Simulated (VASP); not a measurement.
**SnS: equation of state with PBE**

The system is SnS.

```
Sn S
1.0
     2.28523   -2.75952    0.00000
     2.28523    2.75952    0.00000
     0.00000    0.00000    3.61376
Sn S
1 1
Direct
  0.00000 0.00000 0.00000
  0.50000 0.50000 0.50000
```

The cell was built by a generator and needn't be a form met in nature.

| Item | Value |
| --- | --- |
| Program | VASP 6.6.1 |
| Task | equation of state |
| Functional | PBE |
| Potentials or basis | VASP PAW PBE potentials, release 64 (Sn_d, S) |
| Cutoff | 520 eV |
| k mesh | 8 × 8 × 7 |
| Occupations | fermi-dirac, width 0.05 eV |
| Spin | no spin polarisation |

| Item | Value |
| --- | --- |
| Equilibrium volume | 22.92 Å³/atom |
| Bulk modulus at fixed shape and positions | 54 GPa |
| Pressure derivative of the bulk modulus | 3.0 (rough: it moves with the points fitted) |

Energy against volume, from the lowest point:
```
volume (Å³/atom)  energy (meV/atom)
          21.422              18.10
          21.877               8.51
          22.333               2.55
          22.789               0.00
          23.245               0.62
          23.700               4.14
          24.156              10.28
```

All runs of the series together: 5.1 min on 1 thread of Intel(R) Xeon(R) Platinum 8488C (Sapphire Rapids), with other jobs on the host.

Caveat: the cell was scaled at fixed shape and fractional positions, which overstates the stiffness of a crystal with free parameters, most of all of layers and chains.
